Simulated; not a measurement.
# BaO: the cell at several levels of theory

One table from this session's results is given with a row withheld; the runs are named, their logs left out.

The runs shown are made with an electronic-structure code. PAW datasets, plane waves, zero pressure. No spin polarisation. The prototype was imposed, so other structures may be more stable.

## Starting point

It is cubic, Pm-3m (No. 221); conventional cell a = 3.367 Å, 19.09 Å³ an atom. Near Ba stand 8 O at 2.92 Å; near O stand 8 Ba at 2.92 Å.

Structure file:

```cif
data_structure
_symmetry_space_group_name_H-M 'P 1'
_symmetry_Int_Tables_number 1
_cell_length_a 3.3671
_cell_length_b 3.3671
_cell_length_c 3.3671
_cell_angle_alpha 90.000
_cell_angle_beta 90.000
_cell_angle_gamma 90.000
_cell_volume 38.17
loop_
_atom_site_label
_atom_site_type_symbol
_atom_site_fract_x
_atom_site_fract_y
_atom_site_fract_z
_atom_site_occupancy
Ba1 Ba 0.00000 0.00000 0.00000 1
O1 O 0.50000 0.50000 0.50000 1
```

Set-up of the first run:

input.yaml

```yaml
crystal:
  lattice:
    - [3.3670663554, 0.0, 0.0]
    - [0.0, 3.3670663554, 0.0]
    - [0.0, 0.0, 3.3670663554]
  atoms:
    - { symbol: Ba, position: [0.0, 0.0, 0.0] }
    - { symbol: O, position: [0.5, 0.5, 0.5] }
kpoints:
  mp_grid: { grid: [8, 8, 8] }
hamiltonian:
  xc: pbe
scf:
  occupations: { method: fermi_dirac, width: 0.02 }
relax:
  f_tol: 0.005
  cell: {}
output:
  write_density: true
  write_potential: true
  elf: true
  volumetric_format: npy
```

Launch:

```console
> dft run input.yaml --threads 2 --pin off --max-ram 2211MiB --backend cpu --events-out ev --progress --plain --runs-dir out
```

Steps of the session up to this table: PBE: cell and atoms; r2SCAN: cell and atoms; Relaxation with PBEsol; Relaxation with LDA; Relaxation with HSE06.

One of the session's tables, all rows but one given; the rest of the session is left out.

It belongs to the step «The cells side by side». 

```
 level  a (Å)  volume (Å³/atom)
   PBE  3.340            18.622
r2SCAN  3.319            18.279
PBEsol      ?                 ?
   LDA  3.238            16.982
 HSE06  3.308            18.103
```

Estimate the missing values for PBEsol.

**Answer.** a (Å): 3.276; volume (Å³/atom): 17.574. In the column «a (Å)» it lies between LDA (3.238) and HSE06 (3.308).

What this shows: From the start to the first minimum the volume moved by -2.4 %. The volume runs from LDA (least) to PBE (most), a spread of 9.7 %, or 3.1 % in length if all axes shared it alike. The meshes differ: PBE 8×8×8, r2SCAN 8×8×8, PBEsol 8×8×8, LDA 8×8×8, HSE06 6×6×6.

Wall-clock times with 2 atoms in the input: LDA relaxation, 17 s; PBE relaxation, 20 s; r2SCAN relaxation, 24 s; PBEsol relaxation, 31 s; HSE06 relaxation, 5.2 min. They ran on 2 threads (processor not recorded). Each time covers all that its run computed. The program was a development build.
